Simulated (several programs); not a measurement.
# What each method gives for ZrSeTe (Janus 2H monolayer)

ZrSeTe (Janus 2H monolayer), relaxed with r2SCAN in the unnamed code, was computed with several methods. In-plane lattice: a = 3.827 Å, b = 3.827 Å, γ = 120.0°; thickness between the outer nuclei 3.50 Å. Zr has 3 Se at 2.70 Å and 3 Te at 2.95 Å; Se has 3 Zr at 2.70 Å; Te has 3 Zr at 2.95 Å. Computed, not measured; no magnetism was allowed, and whether the structure is a known phase isn't checked.

```
Zr Se Te
1.0
     3.82744    0.00000    0.00000
    -1.91372    3.31466    0.00000
     0.00000    0.00000   31.62931
Zr Se Te
1 1 1
Direct
  0.33333 0.66667 0.28868
  0.66667 0.33333 0.33785
  0.66667 0.33333 0.22711
```
The sheet repeats along a and b alone.

Gaps and times are for a single point on this cell. Times are rough, from shared hosts (AMD EPYC 7R13 Processor; Arm Neoverse V1; NVIDIA H100 80GB HBM3). PM6 (MOPAC), PM7 (MOPAC), GFN1-xTB (tblite), GFN2-xTB (tblite) treat a cluster of cells at its zone centre, which samples few k points: where these miss a band edge, the gap comes out too large for that reason alone. Gaps from k meshes are read at a limited set of points (mesh, symmetry points, PBE's band edges), so each method's own least gap may be somewhat smaller. xTB and the PM methods were fitted mostly to molecules, and can miss a solid's gap by electronvolts. Minimal bases can be far off for gaps. Times of the plane-wave ladder aren't listed, since it ran on unlike processors and cards. GLLB-SC's gap includes the derivative discontinuity. d marks a direct gap, i an indirect one (no mark: not told apart), a dash a value that wasn't computed or didn't pass its checks.

```json
{"method": "GFN1-xTB (tblite)", "kind": "tight binding", "gap (eV)": "0.52", "atoms computed": "cluster", "processor time": "–"}
{"method": "GFN2-xTB (tblite)", "kind": "tight binding", "gap (eV)": "0.47", "atoms computed": "cluster", "processor time": "–"}
{"method": "PM7 (MOPAC)", "kind": "semi-empirical", "gap (eV)": "4.86", "atoms computed": "cluster", "processor time": "–"}
{"method": "PM6 (MOPAC)", "kind": "semi-empirical", "gap (eV)": "3.78", "atoms computed": "cluster", "processor time": "–"}
{"method": "light PBE (260 eV and a coarse mesh)", "kind": "light plane-wave", "gap (eV)": "0.49 i", "atoms computed": "3", "processor time": "6.8 s"}
{"method": "PBE/single zeta (GPAW)", "kind": "small basis", "gap (eV)": "0.66 i", "atoms computed": "3", "processor time": "–"}
{"method": "LDA", "kind": "semilocal", "gap (eV)": "0.42 i", "atoms computed": "3", "processor time": "–"}
{"method": "PBE+SOC", "kind": "semilocal", "gap (eV)": "0.35 i", "atoms computed": "3", "processor time": "–"}
{"method": "PBE", "kind": "semilocal", "gap (eV)": "0.49 i", "atoms computed": "3", "processor time": "–"}
{"method": "r2SCAN", "kind": "semilocal", "gap (eV)": "0.75 i", "atoms computed": "3", "processor time": "–"}
{"method": "HSE06", "kind": "hybrid", "gap (eV)": "1.04 i", "atoms computed": "3", "processor time": "–"}
{"method": "Hartree-Fock", "kind": "exact exchange", "gap (eV)": "5.97 i", "atoms computed": "3", "processor time": "–"}
{"method": "PBE0", "kind": "hybrid", "gap (eV)": "1.71 i", "atoms computed": "3", "processor time": "–"}
{"method": "r2SCANh", "kind": "hybrid", "gap (eV)": "1.21 i", "atoms computed": "3", "processor time": "–"}
{"method": "HSE06+SOC", "kind": "hybrid", "gap (eV)": "0.88 i", "atoms computed": "3", "processor time": "–"}
{"method": "GLLB-SC (GPAW)", "kind": "model potential", "gap (eV)": "0.99", "atoms computed": "3", "processor time": "–"}
```

Against HSE06 (1.04 eV) and with closed or daggered gaps left aside, the nearest gap at the points sampled is that of GLLB-SC (GPAW) (-0.05 eV) and the farthest that of Hartree-Fock (+4.93 eV). HSE06 is only a yardstick of convenience, and nearness to it can be luck.

Only the rows marked +SOC include spin-orbit coupling.
